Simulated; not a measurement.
# Stability test of a Li₃Al₂ cell

The calculation used DFT PBE, scalar-relativistic, plane waves, PAW. Settings: cutoff 420 eV, Γ-centred mesh 12×12×8 on the computed 5-atom cell, Gaussian smearing of 0.10 eV; no spin polarisation.

The cell below (5 atoms, P-3m1 (No. 164)) is relaxed within its symmetry. It is a trial structure, and others of Li₃Al₂ can lie lower.

```xyz
5
Lattice="4.4274 0.0000 0.0000 -2.2137 3.8342 0.0000 0.0000 0.0000 5.6480" Properties=species:S:1:pos:R:3 pbc="T T T"
Li    0.0000    0.0000    0.0000
Li    0.0000    2.5562    3.5624
Li    2.2137    1.2781    2.0856
Al    0.0000    2.5562    0.6239
Al    2.2137    1.2781    5.0241
```

For the test it was strained at random by about 1.5 %, the atoms were moved at random (σ = 0.15 Å), and all was relaxed without symmetry on a coarse k mesh with 0.1 eV smearing.

For metals, differences of a few meV/atom aren't resolved.

(1) What happens?

Answers

(1) It returns to P-3m1 (No. 164), within 1 meV/atom of the start's energy. So it is a local minimum, stable against the distortions that fit this cell and this draw; softer or longer ones aren't excluded.

Cost: 3 runs of about 0.77 core-minutes in all, on Intel Xeon 6975P-C (Granite Rapids) (shared hosts).